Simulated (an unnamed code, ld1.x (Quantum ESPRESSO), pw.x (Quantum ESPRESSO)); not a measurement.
## From atom to crystal: TM potential for Al

ld1.x (Quantum ESPRESSO) 7.5 input, shortened:

```
&input
   title='Al', zed=13., rel=1, dft='PBESOL', iswitch=3,
   config='[Ne] 3s2 3p1 3d-2'
 /
 &inputp
   pseudotype=2, tm=.true., lloc=0,
   nlcc=.true., rcore=1.20
 /
3
3P  2  1   1.00   0.00  2.70  2.70  0.0
3D  3  2  -2.00   0.20  2.10  2.10  0.0
3S  1  0   2.00   0.00  2.15  2.15  0.0
 &test
   configts(1)='3s2 3p1'
 /
```

Atomic tests: cutoffs needed: 10 Ry and 25 Ry (the cutoffs (Ry, on a coarse ladder) from which the occupation-weighted sum of valence levels, in a spherical-Bessel basis at the reference potential, stays within 10 and 1 mRy of its value at 400 Ry); ghost test: no extra level below or beside the all-electron valence levels (p, d, s, f tested) (spherical-Bessel basis up to 400 Ry, 20 bohr box); largest excitation error: +11 meV (all-electron minus pseudo) for 3s1 3p0, out of 7 test configurations.

Crystal test: fcc Al in pw.x 7.5, no spin, 14³ k-points, Fermi–Dirac smearing 0.01 Ry, cutoffs 50/200 Ry. The reference is all-electron LAPW (unnamed code) with the same functional, mesh and smearing; V0 and B0 come from Birch–Murnaghan fits to the pressures at five volumes. Errors are pseudo minus all-electron; Δ is the rms difference of the E(V) curves that follow from these fits, minima aligned, over ±6 % about the mean V0. Mesh and smearing are coarse, so the numbers serve the comparison and aren't converged zero-temperature values; the lattice is a test structure that the element need not adopt.

| V (Å³/atom) | P all-electron (GPa) | P pseudo (GPa) |
| --- | --- | --- |
| 15.397 | 4.49 | 3.45 |
| 15.802 | 2.01 | 1.06 |
| 16.207 | -0.16 | -1.04 |
| 16.612 | -2.03 | -2.84 |
| 17.017 | -3.66 | -4.40 |

All-electron: a0 = 4.015 Å (V0 = 16.18 Å³/atom), B0 = 81.2 GPa.

Pseudopotential: mean pressure error (GPa): -0.88; a0 (Å): 4.000; a0 error (%): -0.37; B0 error (%): +1.4; Δ (meV/atom): 3.2.

Problem. At the middle volume, how do free energy and pressure move when the wave cutoff is lowered (ecutrho kept at four times it)?

Solution.

```json
{"cutoff (Ry)": "22", "shift of F (meV/atom)": "+26.4", "shift of P (GPa)": "-0.22"}
{"cutoff (Ry)": "30", "shift of F (meV/atom)": "+2.1", "shift of P (GPa)": "-0.08"}
{"cutoff (Ry)": "40", "shift of F (meV/atom)": "+1.5", "shift of P (GPa)": "-0.09"}
```

The run at the middle volume (104 k-points, 5 iterations) took about 4.4 s on one core of a shared host (Neoverse-V1, 32 threads, 247 GiB, load 13).
